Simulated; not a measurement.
Computed with DFT PBE, scalar-relativistic, plane waves, PAW. All cells share a 420 eV cutoff and Γ-centred k meshes spaced at most about 0.3 Å⁻¹ (about 0.25 or finer for metals, 2π included). No spin polarisation in the final relaxations.

Temperature and zero-point effects are left out. All come from trial cells, and lower structures may exist.

Question: Order these relaxed structures of Sc₂GeSe by energy, lowest first, with the energy over the lowest of them.
A. Space group Cmmm (No. 65), orthorhombic, a = 6.457 Å, b = 7.914 Å, c = 3.708 Å. Around Sc lie 2 Se at 2.65 Å and 2 Ge at 2.77 Å; around Ge lie 4 Sc at 2.77 Å; around Se lie 4 Sc at 2.65 Å.
B. Space group P4/mmm (No. 123), tetragonal, a = 4.937 Å, c = 3.240 Å. Around Sc lie 4 Ge at 2.95 Å, 4 Se at 2.95 Å, 2 Sc at 3.24 Å and 4 Sc at 3.49 Å; Ge is surrounded by 8 Sc at 2.95 Å, 2 Ge at 3.24 Å and 4 Se at 3.49 Å; Se is surrounded by 8 Sc at 2.95 Å, 2 Se at 3.24 Å and 4 Ge at 3.49 Å.
C. Space group P4/mmm (No. 123), tetragonal, a = 3.894 Å, c = 5.482 Å. Sc on its first site has 2 Ge at 2.74 Å and 4 Se at 2.75 Å; Sc on its second site has 2 Se at 2.74 Å and 4 Ge at 2.75 Å; Ge has 6 Sc at 2.74–2.75 Å; around Se lie 6 Sc at 2.74–2.75 Å.
D. Space group P4/mmm (No. 123), tetragonal, a = 3.291 Å, c = 7.196 Å. Sc has 4 Se at 2.92 Å, 4 Ge at 2.96 Å, 4 Sc at 3.29 Å and 2 Sc at 3.53–3.67 Å; Ge has 8 Sc at 2.96 Å, 4 Ge at 3.29 Å and 2 Se at 3.60 Å; around Se lie 8 Sc at 2.92 Å, 4 Se at 3.29 Å and 2 Ge at 3.60 Å.

Answer: C (0 meV/atom), D (320 meV/atom), B (373 meV/atom), A (687 meV/atom). Forms: C P4/mmm; D P4/mmm; B P4/mmm; A Cmmm. Counting Ge or Se atoms around Sc (for each partner element, those within 1.25 times its shortest distance or 1.15 times the sum of covalent radii, where it is the nearest in units of that sum or under 1.3): C has Sc 6; D has Sc 8; B has Sc 8; A has Sc 4.

A magnetic state wasn't ruled out in cells without spin, among them P4/mmm at 19.5 Å³/atom. Cells relaxed within their symmetry can be saddle points. The P4/mmm cell of Sc2GeSe came from shaking the P4/mmm one. Some structure types and database cells were kept out of the candidates from the start, so a known form may be missing.

Cost: 4 of the runs behind this (PBE cell relaxation; inputs of 4 atoms) took 59 s to 4 min of wall time each, on one thread of Arm Neoverse V1. Launch command: `dft run input.yaml --threads 1 --pin off --max-ram 2560MiB --backend cpu --events-out ev --progress --plain --runs-dir out`. The hosts were shared, so the times are rough. The program was a development build.
